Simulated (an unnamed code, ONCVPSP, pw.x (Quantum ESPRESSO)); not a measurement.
Equation-of-state test of one ONCV potential (Pa)

```json
{"Element": "Pa", "Generator": "ONCVPSP 4.0.1.1 (patched build)", "Type": "optimised norm-conserving Vanderbilt (ONCV)", "Functional": "PBE", "Relativity": "scalar-relativistic", "Frozen core": "[Xe] 4f14 5d10", "Valence charge": "13", "Reference configuration": "5f2 6s2 6p6 6d1 7s2", "Partial waves": "6s+7s: rc 2.85 bohr, ncon 4, nbas 8, qcut 3.2 1/bohr, 2 projectors; 6p: rc 2.55 bohr, ncon 4, nbas 8, qcut 5.1 1/bohr, 2 projectors, debl 0.9 Ha; 6d: rc 4.00 bohr, ncon 4, nbas 8, qcut 4 1/bohr, 2 projectors, debl 3.5 Ha; 5f: rc 1.75 bohr, ncon 4, nbas 9, qcut 11.4 1/bohr, 2 projectors, debl 0.3 Ha", "Local potential": "polynomial inside 1.65 bohr (lpopt 3, dvloc0 2 Ha)", "Core correction": "Teter function fitted to the true core (icmod 2), fcfact 0.6"}
```

Atomic tests: cutoffs needed: 42 Ha and 48 Ha (the cutoffs (Ha) at which the residual kinetic energy of the hardest occupied pseudo-wave falls to 1 and 0.1 mHa per electron); ghost test: no bound ghost flagged; GHOST(+) flagged for s at 49.4 eV; configuration tests: 1 of 4 tests not solved or not reliable.

Crystal test: bcc Pa in pw.x 7.5, no spin, 13³ k-points, Fermi–Dirac smearing 0.01 Ry, cutoffs 115/460 Ry. The reference is all-electron LAPW (unnamed code) with the same functional, mesh and smearing; V0 and B0 come from Birch–Murnaghan fits to the pressures at five volumes. Errors are pseudo minus all-electron; Δ is the rms difference of the E(V) curves that follow from these fits, minima aligned, over ±6 % about the mean V0. Mesh and smearing are coarse, so the numbers serve the comparison and aren't converged zero-temperature values; the lattice is a test structure that the element need not adopt.

All-electron: a0 = 3.683 Å (V0 = 24.98 Å³/atom), B0 = 88.9 GPa.

How far does the potential miss the all-electron equation of state?

mean pressure error (GPa): +0.95; a0 (Å): 3.696; a0 error (%): +0.36; B0 error (%): -1.2; Δ (meV/atom): 5.2. The largest radius (4.00 bohr) exceeds half the bond length (3.02 bohr), so the spheres overlap, which is one possible source of error among others. Atomic configuration tests: 1 of 4 tests not solved or not reliable.

```tsv
V (Å³/atom)	P all-electron (GPa)	P pseudo (GPa)
23.947	4.08	5.15
24.577	1.51	2.51
25.207	-0.78	0.17
25.837	-2.81	-1.93
26.467	-4.60	-3.77
```

At the middle volume, how do free energy and pressure move when the wave cutoff is lowered (ecutrho kept at four times it)?

```tsv
cutoff (Ry)	shift of F (meV/atom)	shift of P (GPa)
52	+1421.7	-22.75
69	+242.9	-8.93
92	+6.8	-0.49
```

The run at the middle volume (84 k-points, 12 iterations) took about 3.4 min on one core of a shared host (Neoverse-N1, 64 threads, 124 GiB, load 56).
